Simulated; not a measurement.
Level of theory: DFT PBE, scalar-relativistic, plane waves, PAW. Settings: cutoff 420 eV, Γ-centred meshes spaced at most about 0.3 Å⁻¹, and about 0.25 Å⁻¹ or finer for metals (2π included), Gaussian smearing. No spin polarisation.

Temperature and zero-point effects are left out.

Task: Which of these relaxed structures of MgBe3S is the lowest in energy?
A.

```
Mg Be S
1.0
     3.97043    0.00000    0.00000
     0.00000    3.97043    0.00000
     0.00000    0.00000    6.48789
Mg Be S
1 3 1
Direct
  0.50000 0.50000 0.32827
  0.00000 0.50000 0.62094
  0.50000 0.00000 0.62094
  0.50000 0.50000 0.67637
  0.50000 0.50000 0.97302
```

B.

```
Mg Be S
1.0
     4.17764    0.00000    0.00000
     0.00000    4.17764    0.00000
     0.00000    0.00000    4.17764
Mg Be S
1 3 1
Direct
  0.50000 0.50000 0.50000
  0.00000 0.00000 0.50000
  0.50000 0.00000 0.00000
  0.00000 0.50000 0.00000
  0.00000 0.00000 0.00000
```

C.

```
Mg Be S
1.0
     3.16847    0.00000    0.00000
     0.00000    4.80406    0.00000
     0.00000    0.00000    8.46629
Mg Be S
2 6 2
Direct
  0.00000 0.78906 0.23875
  0.00000 0.21094 0.73875
  0.50000 0.01801 0.98571
  0.50000 0.98199 0.48571
  0.50000 0.23604 0.24317
  0.50000 0.76396 0.74317
  0.00000 0.32595 0.06116
  0.00000 0.67405 0.56116
  0.50000 0.58917 0.97064
  0.50000 0.41083 0.47064
```

D.

```
Mg Be S
1.0
     3.87687    0.00000    0.00000
    -1.93844    3.35747    0.00000
     0.00000    0.00000    6.21163
Mg Be S
1 3 1
Cartesian
  0.0000 0.0000 2.1099
  1.3144 0.0000 6.1428
  -0.6572 1.1383 6.1428
  1.2813 2.2192 6.1428
  0.0000 0.0000 4.4999
```

Result: D. The next of these, C, lies 34 meV/atom higher. Forms: D P31m; C Pmc2_1; A P4mm; B antiperovskite type, Pm-3m. Counting Be or Mg atoms around S (for each partner element, those within 1.25 times its shortest distance or 1.15 times the sum of covalent radii, where it is the nearest in units of that sum or under 1.3): D has S 4; C has S 8; A has S 2; B has S 6. Origin: A, B and D, invented; C, invented, then shaken at random and relaxed again. Even the lowest of the cells shown lies +0.04 eV/atom against the elements.

Cells relaxed within their symmetry can be saddle points. Some structure types and database cells were kept out of the candidates from the start, so a known form may be missing.
